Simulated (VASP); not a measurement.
# Si2Ge (P4_2/mnm) in VASP: a series of runs

The runs below take Si2Ge through relaxation of cell and atoms, with PBE.

Program: VASP 6.6.1. These are calculated values, not measurements. Logs are shortened: lines on timing, memory, paths and dates and some standing lists are left out, and cuts for length are marked.

### 1 The structure

The structure is tetragonal, space group P4_2/mnm (No. 136). The conventional cell has a = 5.155 Å, b = 5.155 Å, c = 3.547 Å, α = 90.00°, β = 90.00°, γ = 90.00°. Si (site symmetry m2m) has 3 Ge at 2.22 to 2.27 Å as nearest neighbours. Around Ge (site symmetry mmm) lie 6 Si at 2.22 to 2.27 Å.

The cell was built by a generator and needn't be a form met in nature.

### 2 Relaxation of cell and atoms, PBE

File INCAR:

```
SYSTEM = Si2Ge
PREC = Normal
ENCUT = 520
EDIFF = 1E-4
ISMEAR = 0
SIGMA = 0.15
LREAL = .False.
LASPH = .True.
NELM = 60
ALGO = Fast
ISIF = 3
LWAVE = .False.
LCHARG = .False.
GGA = PE
IBRION = 2
NSW = 24
EDIFFG = -0.08
```

File KPOINTS:

```
regular mesh
0
Gamma
  4 4 5
  0 0 0
```

File POSCAR:

```
Si2Ge
1.0
    5.1554307200      0.0000000000      0.0000000000
    0.0000000000      5.1554307200      0.0000000000
    0.0000000000      0.0000000000      3.5473165600
Si Ge
4 2
Direct
    0.1952949100      0.8047050900      0.0000000000
    0.6952949100      0.6952949100      0.5000000000
    0.8047050900      0.1952949100      0.0000000000
    0.3047050900      0.3047050900      0.5000000000
    0.5000000000      0.5000000000      0.0000000000
    0.0000000000      0.0000000000      0.5000000000
```

Potentials or basis: VASP PAW PBE potentials, release 64 (Si, Ge_d).

On the command line:

```
$ cat potpaw_PBE.64/Si/POTCAR potpaw_PBE.64/Ge_d/POTCAR > POTCAR
$ mpirun -np 1 vasp_std > vasp.out
```

OUTCAR:

```text
SYSTEM = Si2Ge
   PREC = Normal
   ENCUT = 520
   EDIFF = 1E-4
   ISMEAR = 0
   LREAL = .False.
   LASPH = .True.
   NELM = 60
   ISIF = 3
   GGA = PE
   IBRION = 2
   NSW = 24
   EDIFFG = -0.08

 ion  position               nearest neighbor table
   1  0.195  0.805  0.000-   5 2.22   6 2.27   6 2.27   3 2.85
   2  0.695  0.695  0.500-   6 2.22   5 2.27   5 2.27   4 2.85
   3  0.805  0.195  0.000-   5 2.22   6 2.27   6 2.27   1 2.85
   4  0.305  0.305  0.500-   6 2.22   5 2.27   5 2.27   2 2.85
   5  0.500  0.500  0.000-   1 2.22   3 2.22   2 2.27   4 2.27   2 2.27   4 2.27
   6  0.000  0.000  0.500-   2 2.22   4 2.22   3 2.27   1 2.27   1 2.27   3 2.27

  LATTYP: Found a simple tetragonal cell.
 ALAT       =     5.1554307200
 C/A-ratio  =     0.6880737523

  Lattice vectors:

 A1 = (   5.1554307200,   0.0000000000,   0.0000000000)
 A2 = (   0.0000000000,   5.1554307200,   0.0000000000)
 A3 = (   0.0000000000,   0.0000000000,   3.5473165600)

Analysis of symmetry for initial positions (statically):
=====================================================================
 Subroutine PRICEL returns:
 Original cell was already a primitive cell.

 Routine SETGRP: Setting up the symmetry group for a
 simple tetragonal supercell.

 Subroutine GETGRP returns: Found 16 space group operations
 (whereof  8 operations were pure point group operations)
 out of a pool of 16 trial point group operations.

The static configuration has the point symmetry D_2h.
 The point group associated with its full space group is D_4h.

Analysis of symmetry for dynamics (positions and initial velocities):
=====================================================================
 Subroutine PRICEL returns:
 Original cell was already a primitive cell.

 Routine SETGRP: Setting up the symmetry group for a
 simple tetragonal supercell.

 Subroutine GETGRP returns: Found 16 space group operations
 (whereof  8 operations were pure point group operations)
 out of a pool of 16 trial point group operations.

The dynamic configuration has the point symmetry D_2h.
 The point group associated with its full space group is D_4h.

 Subroutine INISYM returns: Found 16 space group operations
 (whereof  8 operations are pure point group operations),
 and found     1 'primitive' translations

----------------------------------------------------------------------------------------

                                     Primitive cell

  volume of cell :      94.2822

  direct lattice vectors                    reciprocal lattice vectors
     5.155430720  0.000000000  0.000000000     0.193970214  0.000000000  0.000000000
     0.000000000  5.155430720  0.000000000     0.000000000  0.193970214  0.000000000
     0.000000000  0.000000000  3.547316560     0.000000000  0.000000000  0.281903231

  length of vectors
[... 76 lines left out ...]
   ICHARG =      2    charge: 1-file 2-atom 10-const
   ISPIN  =      1    spin polarized calculation?
   LNONCOLLINEAR =      F non collinear calculations
   LSORBIT =      F    spin-orbit coupling
   LASPH  =      T    aspherical Exc in radial PAW
   ENCUT  =  520.0 eV  38.22 Ry    6.18 a.u.   9.59  9.59  6.60*2*pi/ulx,y,z
   NELM   =     60;   NELMIN=  2; NELMDL= -5     # of ELM steps
   EDIFF  = 0.1E-03   stopping-criterion for ELM
   LREAL  =      F    real-space projection
   EDIFFG = -.8E-01   stopping-criterion for IOM
   NSW    =     24    number of steps for IOM
   IBRION =      2    ionic relax: 0-MD 1-quasi-New 2-CG
   NFREE  =      1    steps in history (QN), initial steepest desc. (CG)
   ISIF   =      3    stress and relaxation
   ISYM   =      2    0-nonsym 1-usesym 2-fastsym
   POTIM  = 0.5000    time-step for ionic-motion
   TEBEG  =    0.0;   TEEND  =   0.0 temperature during run
   PSTRESS=    0.0 pullay stress
   NELECT =      44.0000    total number of electrons
   NUPDOWN=      -1.0000    fix difference up-down
   EMIN   =  10.00;   EMAX   =-10.00  energy-range for DOS
   EFERMI =   0.00;   METHOD = LEGACY
   ISMEAR =     0;   SIGMA  =   0.15  broadening in eV -4-tet -1-fermi 0-gaus
   EFERMI_NEDOS =   21; number of points for ismear=-14 and -15
   IALGO  =     68    algorithm
   IMIX   =      4    mixing-type and parameters
     AMIX     =   0.40;   BMIX     =  1.00
     AMIX_MAG =   1.60;   BMIX_MAG =  1.00
  volume/ion in A,a.u.               =      15.71       106.04
  Fermi-wavevector in a.u.,A,eV,Ry     =   1.269840  2.399650 21.939318  1.612494
  Thomas-Fermi vector in A             =   2.402860
   LORBIT       =      0    0 simple, 1 ext, 2 COOP (PROOUT), +10 PAW based schemes
   GGA     = PE    functional components
   LHFCALC =     F    Hartree Fock is set to
   AEXX    =    0.0000 exact exchange contribution
   IVDW    =     0    specifies the selected vdW correction
   LEPSILON=     F    determine dielectric tensor
   LRPA    =     F    only Hartree local field effects (RPA)
 conjugate gradient relaxation of ions
 non-spin polarized calculation
 RMM-DIIS sequential band-by-band and
 Gauss-broadening in eV      SIGMA  =   0.15
  energy-cutoff  :      520.00
  volume of cell :       94.28
 maximum number of plane-waves:      2577
   NGX = 19   NGY = 19   NGZ = 13

--------------------------------------- Ionic step        1  -------------------------------------------

 number of electron      44.0000064 magnetization

 Free energy of the ion-electron system (eV)
  ---------------------------------------------------
  ext. energy  EPLUGINS =         0.00000000
  ---------------------------------------------------
  free energy    TOTEN  =       -22.51839166 eV

  energy without entropy =      -22.49032531  energy(sigma->0) =      -22.50435849

 E-fermi :   8.8693     XC(G=0): -11.0766

 val. band max:        8.8664834103   @ k =   0.5000   0.2500   0.2000
 cond. band min:       8.9145030972   @ k =   0.5000   0.5000   0.4000
 fundamental gap:      0.0480196869
 Fermi energy:         8.8692964160
[... 1162 lines left out ...]
  FREE ENERGIE OF THE ION-ELECTRON SYSTEM (eV)
  ---------------------------------------------------
  free  energy   TOTEN  =       -25.6074503886 eV

  energy  without entropy=      -25.5798831120  energy(sigma->0) =      -25.59366675

[... ionic steps 4 to 8 ...]

--------------------------------------- Ionic step        9  -------------------------------------------

 number of electron      44.0000112 magnetization

------------------------ aborting loop because EDIFF is reached ----------------------------------------
[... 75 lines left out ...]
--------------------------------------- Ionic step       11  -------------------------------------------

 number of electron      44.0000083 magnetization

 Free energy of the ion-electron system (eV)
  ---------------------------------------------------
  ext. energy  EPLUGINS =         0.00000000
  ---------------------------------------------------
  free energy    TOTEN  =       -25.61592481 eV

  energy without entropy =      -25.58332536  energy(sigma->0) =      -25.59962509

 E-fermi :   5.3649     XC(G=0):  -9.7280

 val. band max:        5.1836167408   @ k =   0.5000   0.2500   0.4000
 cond. band min:       5.3968195630   @ k =   0.0000   0.0000   0.4000
 fundamental gap:      0.2132028222
 Fermi energy:         5.3648828723
[... 553 lines left out ...]
  FREE ENERGIE OF THE ION-ELECTRON SYSTEM (eV)
  ---------------------------------------------------
  free  energy   TOTEN  =       -25.6159248132 eV

  energy  without entropy=      -25.5833253611  energy(sigma->0) =      -25.59962509

 reached required accuracy - stopping structural energy minimisation
```

OSZICAR:

```text
N       E                     dE             d eps       ncg     rms          rms(c)
DAV:   1     0.347321168584E+03    0.34732E+03   -0.21430E+04  1098   0.356E+03
DAV:   2     0.327757738020E+02   -0.31455E+03   -0.30847E+03   952   0.753E+02
DAV:   3    -0.206401173407E+02   -0.53416E+02   -0.52144E+02  1150   0.177E+02
DAV:   4    -0.230055836158E+02   -0.23655E+01   -0.23262E+01  1142   0.402E+01
[... 81 lines left out ...]
       N       E                     dE             d eps       ncg     rms          rms(c)
DAV:   1    -0.256216392054E+02   -0.77640E-02   -0.13373E-01  1164   0.431E+00    0.471E-01
RMM:   2    -0.256176267813E+02    0.40124E-02   -0.10646E-02  1137   0.115E+00    0.263E-01
RMM:   3    -0.256159255521E+02    0.17012E-02   -0.48123E-03  1119   0.650E-01    0.396E-02
RMM:   4    -0.256159248132E+02    0.73892E-06   -0.82178E-04  1037   0.250E-01
  11 F= -.25615925E+02 E0= -.25599625E+02  d E =-.323596E-02
```

CONTCAR:

```text
Si2Ge
   1.00000000000000
     5.7043404653289445    0.0000000000000000    0.0000000000000000
    -0.0000000000000000    5.7043404653289445    0.0000000000000000
     0.0000000000000000    0.0000000000000000    3.9596997353568968
  Si              Ge
     4     2
Direct
     0.1929036484613372    0.8070963515386625    0.0000000000000000
     0.6929036484613375    0.6929036484613375    0.5000000000000000
     0.8070963515386625    0.1929036484613372    0.0000000000000000
     0.3070963515386628    0.3070963515386628    0.5000000000000000
     0.5000000000000000    0.5000000000000000    0.0000000000000000
     0.0000000000000000    0.0000000000000000    0.5000000000000000

  0.00000000E+00  0.00000000E+00  0.00000000E+00
  0.00000000E+00  0.00000000E+00  0.00000000E+00
  0.00000000E+00  0.00000000E+00  0.00000000E+00
  0.00000000E+00  0.00000000E+00  0.00000000E+00
  0.00000000E+00  0.00000000E+00  0.00000000E+00
  0.00000000E+00  0.00000000E+00  0.00000000E+00
```

Wall time 2.4 min (1 thread of Intel Xeon Platinum 8559C (Emerald Rapids), shared host); peak memory 0.17 GiB.

Results:

| Item | Value |
| --- | --- |
| Free energy | -25.6159 eV |
| Relaxed volume | 21.47 Å³/atom |
| Relaxed cell | a = 5.704 Å, b = 5.704 Å, c = 3.960 Å, α = 90.00°, β = 90.00°, γ = 90.00° |
| Space group after relaxing (to 0.05 Å) | P4_2/mnm (No. 136) |
| Energy gained by relaxing | 516.3 meV/atom |
| Ionic steps | 11 |
| Pressure after relaxing | -0.1 GPa |
| Largest force after relaxing | 0.004 eV/Å |
| Band gap on the k mesh | none (metal or under the smearing width) |

Forces in eV/Å, atoms in the order of the input:
```
Si   0.003 -0.003  0.000
Si   0.003  0.003  0.000
Si  -0.003  0.003  0.000
Si  -0.003 -0.003  0.000
Ge   0.000  0.000  0.000
Ge   0.000  0.000  0.000
```

Step by step:
```tsv
step	energy change (eV)	largest force (eV/Å)	pressure (GPa)	volume (Å³)
1	0.0000	0.0051	37.56	94.28
2	-2.4493	0.1727	-7.38	153.97
3	-3.0891	0.1676	-2.07	128.62
4	-3.0753	0.1633	1.59	125.96
5	-3.0838	0.1646	0.00	127.08
6	-3.0892	0.0906	0.97	127.18
7	-3.0911	0.0027	0.97	127.31
8	-3.0930	0.0243	0.75	127.73
9	-3.0943	0.0537	0.42	128.28
10	-3.0955	0.0428	0.48	128.42
11	-3.0975	0.0045	-0.05	128.85
```

Final structure:
```
CELL_PARAMETERS angstrom
5.70434 0.00000 0.00000
0.00000 5.70434 0.00000
0.00000 0.00000 3.95970
ATOMIC_POSITIONS crystal
Si 0.19290 0.80710 0.00000
Si 0.69290 0.69290 0.50000
Si 0.80710 0.19290 0.00000
Si 0.30710 0.30710 0.50000
Ge 0.50000 0.50000 0.00000
Ge 0.00000 0.00000 0.50000
```

Caveat: the volume moved by over 15 % at a fixed basis, so the end points are rough; the relaxation stopped at a loose force limit of 0.08 eV/Å, so its end isn't a converged minimum.

### 3 Relaxation of cell and atoms, PBE

INCAR is that of step 2.

File KPOINTS:

```
regular mesh
0
Gamma
  8 8 8
  0 0 0
```

File POSCAR:

```
Si2Ge
1.0
    1.5257633300      0.8808998700      5.6036633700
   -1.5257633300      0.8808998700      5.6036633700
    0.0000000000     -1.7617997400      5.6036633700
Si Ge
2 1
Direct
    0.2500000000      0.2500000000      0.2500000000
    0.7500000000      0.7500000000      0.7500000000
    0.0000000000      0.0000000000      0.0000000000
```

Potentials or basis: VASP PAW PBE potentials, release 64 (Si, Ge_d).

On the command line:

```
$ cat potpaw_PBE.64/Si/POTCAR potpaw_PBE.64/Ge_d/POTCAR > POTCAR
$ mpirun -np 1 vasp_std > vasp.out
```

It took 9.7 min on 1 thread of Intel Xeon Platinum 8559C (Emerald Rapids), shared host; peak memory 0.24 GiB.

The run converged. Its results:

* Free energy: -14.2881 eV
* Relaxed volume: 18.13 Å³/atom
* Relaxed cell: a = 5.205 Å, b = 5.205 Å, c = 5.205 Å, α = 40.82°, β = 40.82°, γ = 40.82°
* Space group after relaxing (to 0.05 Å): R-3m (No. 166)
* Energy gained by relaxing: 1087.0 meV/atom
* Ionic steps: 22
* Pressure after relaxing: 0.1 GPa
* Largest force after relaxing: 0.053 eV/Å
* Band gap on the k mesh: none (metal or under the smearing width)

Forces in eV/Å, atoms in the order of the input:
```
Si   0.000  0.000 -0.053
Si   0.000  0.000  0.053
Ge   0.000  0.000  0.000
```

Stress tensor (GPa, compression positive):
```
-0.16  0.00  0.00
 0.00 -0.16  0.00
 0.00  0.00  0.65
```

The path:
```csv
step,energy change (eV),largest force (eV/Å),pressure (GPa),volume (Å³)
1,0.0000,4.7485,43.38,45.19
2,-1.1949,0.3721,-13.34,77.42
3,-2.0383,0.5456,-2.89,60.85
4,-2.0417,0.6269,-2.55,60.25
5,-2.0391,0.7804,-1.51,59.14
6,-2.0411,0.7356,-1.95,59.45
7,-2.1330,0.7615,-1.11,58.07
8,-2.5068,1.1945,0.73,53.92
9,-2.7430,0.9988,18.65,45.51
10,-2.8117,1.3040,8.99,48.29
11,-2.8092,1.2454,11.06,47.52
12,-2.8412,1.1797,10.80,47.50
13,-2.9267,0.9183,11.40,47.43
14,-2.9820,0.0908,12.91,47.23
15,-3.0675,0.1017,11.19,48.35
16,-3.2196,0.1676,4.20,51.84
17,-3.1683,0.3791,-5.30,59.30
18,-3.2463,0.2494,-1.46,55.06
19,-3.2481,0.2291,-0.28,54.35
20,-3.2500,0.2100,-0.15,54.36
21,-3.2548,0.1603,-0.09,54.37
22,-3.2610,0.0530,0.11,54.40
```

Final structure:
```yaml
crystal:
  lattice:
    - [1.81551, 1.04819, 4.76468]
    - [-1.81551, 1.04819, 4.76468]
    - [0.00000, -2.09638, 4.76468]
  atoms:
    - { symbol: Si, position: [0.21018, 0.21018, 0.21018] }
    - { symbol: Si, position: [0.78982, 0.78982, 0.78982] }
    - { symbol: Ge, position: [0.00000, 0.00000, 0.00000] }
```

Levels at points of the mesh, in eV from the Fermi level:
```tsv
k point	band 7	band 8	band 9	band 10	band 11	band 12	band 13	band 14	band 15
(0.00, 0.00, 0.00)	-6.97	-6.25	0.09	0.09	1.94	1.94	2.34	3.43	3.68
(0.50, 0.00, 0.00)	-8.09	-5.78	-4.80	-1.65	-0.77	-0.22	-0.13	1.39	3.24
(0.50, 0.50, 0.00)	-8.92	-6.73	-5.08	-2.62	-0.33	1.44	1.88	3.15	4.37
(0.50, 0.50, 0.50)	-11.08	-0.53	-0.53	0.16	0.72	3.00	3.00	3.25	4.28
```

Caveat: the volume moved by over 15 % at a fixed basis, so the end points are rough; the relaxation stopped at a loose force limit of 0.08 eV/Å, so its end isn't a converged minimum.

(Part 1 of 2 ends here.)
